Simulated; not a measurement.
The calculation used DFT PBE, scalar-relativistic, plane waves, PAW. All cells share a 420 eV cutoff and Γ-centred k meshes spaced about 0.3 Å⁻¹ or finer (0.25 for metals, 2π included). No spin polarisation in the final relaxations.

Temperature and zero-point effects are left out. All come from trial cells, and lower structures may exist.

Question: Which of these relaxed structures of SiBN₂ is the lowest in energy?
1. Space group Pna2_1 (No. 33), orthorhombic, a = 5.334 Å, b = 6.359 Å, c = 4.706 Å. Around Si lie 3 N at 1.71–1.74 Å; B is surrounded by 3 N at 1.49–1.53 Å; around N on its first site lie 2 B at 1.53 Å and 1 Si at 1.74 Å; around N on its second site lie 1 B at 1.49 Å and 2 Si at 1.71 Å.
2. Space group C2/c (No. 15), monoclinic, a = 5.971 Å, b = 6.664 Å, c = 4.199 Å, β = 120.3°. Si has 4 N at 1.87–1.89 Å; B has 2 N at 1.52 Å and 2 N at 1.62 Å; N is surrounded by 1 B at 1.52 Å, 1 B at 1.62 Å and 2 Si at 1.87–1.89 Å.
3. Space group P-3m1 (No. 164), trigonal, a = 2.692 Å, c = 16.173 Å. Si is surrounded by 3 N at 1.69 Å and 1 Si at 2.44 Å; B has 3 N at 1.55 Å; N on its first site is surrounded by 3 B at 1.55 Å; N on its second site has 3 Si at 1.69 Å.

Answer: 3. It has space group P-3m1 (No. 164); the next, 1, with space group Pna2_1 (No. 33), lies 59 meV/atom higher. Counting N atoms around B and Si (those within 1.25 times the shortest such distance or 1.15 times the sum of covalent radii, 1.27 where that leaves under three), the lowest and the next both have Si 3, B 3. The lowest holds Si–Si pairs (shortest 2.44 Å); in the next the shortest Si–Si distance is 2.94 Å.

No dispersion correction is applied, so the spacing and binding between layers, chains or molecules are poorly described (P-3m1), and this can change margins and order among such cells. With atoms moved at random, P-3m1 came back. Without a clear test, and held by symmetry: Pna2_1 and C2/c. Some types were kept out of the candidates beforehand, so the set may lack a known form.

Run times: 6 of the runs behind this (inputs of 8 to 16 atoms; 2 unconverged or failed) lasted 16 s to 8.1 min of wall time each (median 89 s), on one thread of Arm Neoverse V1. Launch command: `dft run input.yaml --threads 1 --pin off --max-ram 2560MiB --backend cpu --events-out ev --progress --plain --runs-dir out`. The hosts were shared with other jobs. The program was a development build.
